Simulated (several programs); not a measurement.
Many methods on one cell: MoSSe (Janus 2H monolayer)

A free-standing Janus 2H monolayer of MoSSe, relaxed with r2SCAN in the unnamed code, was computed with several methods. The sheet's in-plane cell has a = 3.250 Å, b = 3.250 Å (γ = 120.0°), and its outermost atoms lie 3.21 Å apart along the normal. Mo is surrounded by 3 S at 2.41 Å and 3 Se at 2.52 Å; S is surrounded by 3 Mo at 2.41 Å; Se is surrounded by 3 Mo at 2.52 Å. The cell comes from a prototype generator: it can be a known phase or a hypothetical one. Spin polarisation is off.

```
Mo S Se
1.0
     3.25012    0.00000    0.00000
    -1.62506    2.81469    0.00000
     0.00000    0.00000   30.77512
Mo S Se
1 1 1
Direct
  0.33333 0.66667 0.29426
  0.66667 0.33333 0.34363
  0.66667 0.33333 0.23944
```
The sheet repeats along a and b alone.

Gaps and times are for a single point on this cell. Times are rough, from shared hosts (AMD EPYC 7R13 Processor; Arm Neoverse V2; NVIDIA H100 80GB HBM3), and each method has its own mesh and cell size. PM6 (MOPAC), PM7 (MOPAC), GFN1-xTB (tblite), GFN2-xTB (tblite) treat a cluster of cells at its zone centre, which samples few k points: where these miss a band edge, the gap comes out too large for that reason alone. Gaps from k meshes are read at a limited set of points (mesh, symmetry points, PBE's band edges), so each method's own least gap may be somewhat smaller. xTB and the PM methods were fitted mostly to molecules, and can miss a solid's gap by electronvolts. Minimal bases can be far off for gaps. Times of the plane-wave ladder aren't listed, since it ran on unlike processors and cards. GLLB-SC's gap includes the derivative discontinuity. d marks a direct gap, i an indirect one (no mark: not told apart), a dash a value that wasn't computed or didn't pass its checks.

| method | kind | gap (eV) | atoms computed | processor time |
| --- | --- | --- | --- | --- |
| GFN1-xTB (tblite) | tight binding | 1.40 | cluster | – |
| GFN2-xTB (tblite) | tight binding | 1.44 | cluster | – |
| light PBE (260 eV and a coarse mesh) | light plane-wave | 1.50 i | 3 | 3.7 s |
| PM7 (MOPAC) | semi-empirical | 3.63 | cluster | – |
| PBE+SOC | semilocal | 1.46 d | 3 | – |
| PM6 (MOPAC) | semi-empirical | 3.32 | cluster | – |
| LDA | semilocal | 1.49 i | 3 | – |
| PBE | semilocal | 1.50 i | 3 | – |
| PBE/single zeta (GPAW) | small basis | 1.11 i | 3 | – |
| HSE06 | hybrid | 2.00 d | 3 | – |
| PBE0 | hybrid | 2.66 d | 3 | – |
| r2SCAN | semilocal | 1.57 i | 3 | – |
| Hartree-Fock | exact exchange | 5.39 d | 3 | – |
| GLLB-SC (GPAW) | model potential | 2.10 | 3 | – |
| LC-ωPBE | hybrid | 5.75 d | 3 | – |
| HSE06+SOC | hybrid | 1.86 d | 3 | – |

Against HSE06 (2.00 eV) and with closed or daggered gaps left aside, the nearest gap at the points sampled is that of GLLB-SC (GPAW) (+0.10 eV) and the farthest that of LC-ωPBE (+3.75 eV). HSE06 is only a yardstick of convenience, and nearness to it can be luck.

Only the rows marked +SOC include spin-orbit coupling.
